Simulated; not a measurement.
## Sn, omega (AlB2-type): geometry optimisation

Level of theory: DFT, PBEsol, plane waves (420 eV) with PAW, scalar-relativistic. (PAW data from PBE, frozen cores regenerated.)

k-point mesh 7×7×10, Fermi-Dirac smearing 0.1 eV, no spin polarisation. Cell and atoms relax.

Starting structure:

```xyz
3
Lattice="5.4110 0.0000 0.0000 -2.7055 4.6861 0.0000 0.0000 0.0000 3.3169" Properties=species:S:1:pos:R:3 pbc="T T T"
Sn    0.0000    0.0000    0.0000
Sn    0.0000    3.1240    1.6585
Sn    2.7055    1.5620    1.6585
```

Task: What cell does the relaxation end in?

Result: P6/mmm with a = 5.310 Å, c = 3.235 Å (c/a = 0.609); 26.33 Å³ per atom against 28.03 at the start (-6.1 %).

Task: How much energy does the relaxation gain?

Result: 16.8 meV per atom.

Path of the relaxation (the plane waves are chosen anew near the end, which can shift the energy a little):

```csv
step,E − E(final) (meV/atom),V (Å³/atom),P (GPa),max force (eV/Å)
0,16.75,28.035,-2.95,0.000
1,0.40,25.988,0.75,0.000
2,-0.30,26.375,-0.09,0.000
3,-0.33,26.333,0.00,0.000
4,0.00,26.333,0.00,0.000
```

Time and hardware: the PBEsol relaxation behind this (3 atoms in its input) took 14 s (wall time) on 2 threads of Arm Neoverse V1. The host was shared with other jobs. The program was a development build.
